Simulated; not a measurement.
The elements of this relaxed trial sheet are hidden behind letters. Only a and b repeat, and vacuum parts the sheet from its images along c.

```
lattice vectors (Å)
   3.3790    0.0000    0.0000
  -1.6895    2.9263    0.0000
   0.0000    0.0000   29.8967
fractional positions
X 0.0000 0.0000 0.3010
Z 0.3333 0.6667 0.2498
Z 0.6667 0.3333 0.3523
```

Level of theory: DFT PBE, scalar-relativistic, plane waves, PAW. The final run on the 3-atom cell used 420 eV, a Γ-centred 18×18×1 mesh, 0.10 eV smearing and no spin polarisation.

| Quantity | Value |
| --- | --- |
| Layer group | p-3m1 (No. 72) |
| In-plane cell | a = 3.379 Å, b = 3.379 Å, γ = 120.0° |
| Area per atom | 3.30 Å² |
| Thickness between the outermost nuclei | 3.06 Å |
| Energy over the elements | −1.04 eV/atom |
| Gap on the 18×18×1 mesh of the 3-atom cell | 0 eV (a metal) |

Energies are uncorrected and count from the elements' standard states at the same level.

Q: X is a d-block element of period 6 and Z is a p-block element of period 3. Which elements are they?

A: X = Ta, Z = S, so the formula is TaS2. Ta at height 1.53 Å has 6 S at 2.48 Å; S at height 0.00 Å has 3 Ta at 2.48 Å. Other elements may fit the hints; this set was computed.

Spin–orbit coupling, which can matter for Ta, is left out. An odd number of electrons in the primitive cell allows no gap without spin; a larger cell or a magnetic state could open one. A later test with randomly moved atoms came back to the same energy, though modes that don't fit the test's cell weren't probed.

Wall times with 3 atoms in the input, where recorded: PBE single point (3 runs), 2.3 to 9.7 s each; PBE cell relaxation (2 runs), 10 to 56 s each. They ran on one thread of Arm Neoverse V2. Launch command: `dft run input.yaml --threads 1 --pin off --max-ram 2048MiB --backend cpu --events-out ev --progress --plain --runs-dir out`. The times give a sense of scale, and aren't a controlled comparison. The hosts were shared with other jobs. The program was a development build.
